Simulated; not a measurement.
# Si₃O: from a trial structure to a relaxed crystal

Level of theory: DFT PBE, scalar-relativistic, plane waves, PAW. Cutoff 420 eV, Γ-centred k mesh, Gaussian smearing, no spin polarisation in the final step.

A relaxed cell is given with its space group left out.

```
Si O
1.0
     4.76452    0.00000    0.00000
     0.00000    4.76452    0.00000
     0.00000    0.00000    4.76452
Si O
6 2
Direct
  0.00000 0.50000 0.25000
  0.00000 0.50000 0.75000
  0.25000 0.00000 0.50000
  0.75000 0.00000 0.50000
  0.50000 0.75000 0.00000
  0.50000 0.25000 0.00000
  0.00000 0.00000 0.00000
  0.50000 0.50000 0.50000
```

Energies over the elements count from the elements' standard structures at the same level (O₂ as a molecule), with no empirical corrections.

Problem. What space group does it have?

Solution. Pm-3n (No. 223). Conventional cell: a = 4.765 Å. Si has 2 Si at 2.38 Å, 4 O at 2.66 Å and 8 Si at 2.92 Å; O is coordinated by 12 Si at 2.66 Å.

Problem. How far does it lie from the elements in energy?

Solution. 0.57 eV/atom.

Problem. Is it a metal?

Solution. Yes, bands cross the Fermi level on the 8×8×8 mesh.

The final run used a 8×8×8 mesh on its 8-atom cell and 0.10 eV smearing. The k mesh leaves about 4 meV/atom of noise in metals. The cell came from a trial start, so Si₃O may not exist in this structure.

Cost: 2 runs of about 0.33 core-minutes in all, on Intel Xeon Platinum 8375C (Ice Lake) (shared hosts).